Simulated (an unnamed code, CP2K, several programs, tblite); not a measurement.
Energy against volume for CsSnF3 in the cubic perovskite structure, at fixed shape and fractional coordinates, computed by several methods (PBE and r2SCAN, where shown, with plane waves in the unnamed code); the cell shown is that of r2SCAN. Space group Pm-3m (No. 221), cubic; a = 4.734 Å in the conventional setting, 21.22 Å³ an atom. Cs has 12 F at 3.35 Å; Sn has 6 F at 2.37 Å; F has 2 Sn at 2.37 Å and 4 Cs at 3.35 Å. Computed, not measured; no magnetism was allowed, and whether the structure is a known phase isn't checked. Energies count from each curve's lowest point; fits are third-order Birch-Murnaghan.

```yaml
crystal:
  lattice:
    - [4.73447, 0.00000, 0.00000]
    - [0.00000, 4.73447, 0.00000]
    - [0.00000, 0.00000, 4.73447]
  atoms:
    - { symbol: Cs, position: [0.00000, 0.00000, 0.00000] }
    - { symbol: Sn, position: [0.50000, 0.50000, 0.50000] }
    - { symbol: F, position: [0.50000, 0.50000, 0.00000] }
    - { symbol: F, position: [0.50000, 0.00000, 0.50000] }
    - { symbol: F, position: [0.00000, 0.50000, 0.50000] }
```

PBE/DZVP (CP2K), on the shape of the cell shown:
```
V (Å³/atom)  E (meV/atom)
     18.678        116.82
     19.951         47.07
     21.225         12.55
     22.498          0.00
     23.772          9.12
```
The points scatter about a smooth fit, so no fit is quoted.

GFN2-xTB (tblite), on the shape of the cell shown, as a cluster of 40 atoms at the zone centre:

| V (Å³/atom) | E (meV/atom) |
| --- | --- |
| 18.678 | 253.19 |
| 19.951 | 172.96 |
| 21.225 | 106.06 |
| 22.498 | 48.97 |
| 23.772 | 0.00 |

The lowest point is an end point, so the minimum isn't bracketed.

Task: r2SCAN, on the shape of its own relaxed cell, gives
```tsv
V (Å³/atom)	E (meV/atom)
19.951	13.33
20.588	3.26
21.225	0.00
21.862	2.52
22.498	9.89
```
What equilibrium volume and bulk modulus follow?

Result: V₀ = 21.25 Å³ an atom and B₀ = 48 GPa.

PBE/SZV (CP2K), on the shape of the cell shown:
```csv
V (Å³/atom),E (meV/atom)
18.678,192.77
19.951,92.02
21.225,34.37
22.498,3.91
23.772,0.00
```
The lowest point is an end point, so the minimum isn't bracketed.

PBE, on the shape of its own relaxed cell:

| V (Å³/atom) | E (meV/atom) |
| --- | --- |
| 20.875 | 11.90 |
| 21.541 | 2.96 |
| 22.208 | 0.00 |
| 22.874 | 2.17 |
| 23.540 | 8.71 |

V₀ = 22.24 Å³ an atom and B₀ = 41 GPa.

Wall time of the runs, where recorded: PBE single point in the unnamed code (5 runs, 5 atoms), 1.1 to 1.4 s each on 2 threads; r2SCAN single point in the unnamed code (5 runs, 5 atoms), 3.2 to 3.5 s each on 2 threads. They ran on Arm Neoverse V1. The hosts were shared, and the unnamed code was a development build.
